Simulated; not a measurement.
Single points with PBE, PAW, spin-restricted, at the geometries given.

Problem. Rank them by pressure, from most stretched to most compressed.
A.
YPb3 (420 eV, 6×6×6 mesh on the cell that ran, as a rule the primitive one, methfessel-paxton 0.0429 eV)
```cif
data_structure
_symmetry_space_group_name_H-M 'Pm-3m'
_symmetry_Int_Tables_number 221
_cell_length_a 4.7641
_cell_length_b 4.7641
_cell_length_c 4.7641
_cell_angle_alpha 90.000
_cell_angle_beta 90.000
_cell_angle_gamma 90.000
_cell_volume 108.13
loop_
_atom_site_label
_atom_site_type_symbol
_atom_site_symmetry_multiplicity
_atom_site_Wyckoff_symbol
_atom_site_fract_x
_atom_site_fract_y
_atom_site_fract_z
_atom_site_occupancy
Pb1 Pb 3 c 0.00000 0.50000 0.50000 1
Y1 Y 1 a 0.00000 0.00000 0.00000 1
```
B.
CaIn2Sn2 (420 eV, 9×9×2 mesh on the cell that ran, as a rule the primitive one, fermi-dirac 0.1 eV)
```cif
data_structure
_symmetry_space_group_name_H-M 'P6_3/mmc'
_symmetry_Int_Tables_number 194
_cell_length_a 4.2326
_cell_length_b 4.2326
_cell_length_c 18.0867
_cell_angle_alpha 90.000
_cell_angle_beta 90.000
_cell_angle_gamma 120.000
_cell_volume 280.61
loop_
_atom_site_label
_atom_site_type_symbol
_atom_site_symmetry_multiplicity
_atom_site_Wyckoff_symbol
_atom_site_fract_x
_atom_site_fract_y
_atom_site_fract_z
_atom_site_occupancy
In1 In 4 f 0.33333 0.66667 0.17198 1
Sn1 Sn 4 f 0.33333 0.66667 0.60362 1
Ca1 Ca 2 a 0.00000 0.00000 0.00000 1
```
C.
SrZn5 (420 eV, 6×6×6 mesh on the cell that ran, as a rule the primitive one, cold 0.1332 eV)
```
Zn Sr
1.0
     2.74240    4.74997    0.00000
    -2.74240    4.74997    0.00000
     0.00000    0.00000    4.35394
Zn Sr
5 1
Direct
  0.33330 0.33340 0.00000
  0.66660 0.66670 0.00000
  0.50000 0.50000 0.50000
  0.50000 0.00000 0.50000
  0.00000 0.50000 0.50000
  0.00000 0.00000 0.00000
```

Solution. C (0.0 GPa), A (5.0 GPa), B (8.8 GPa).

Origins: CaIn2Sn2, a known structure type with other elements, at an estimated volume; SrZn5, a known structure type with other elements, at an estimated volume; YPb3, a known structure type with other elements, at an estimated volume.

Timing: 3 timed runs behind this (inputs of 4 to 10 atoms) took 17 s to 2.4 min of wall time each, on one thread (processor not recorded). The program was a development build.
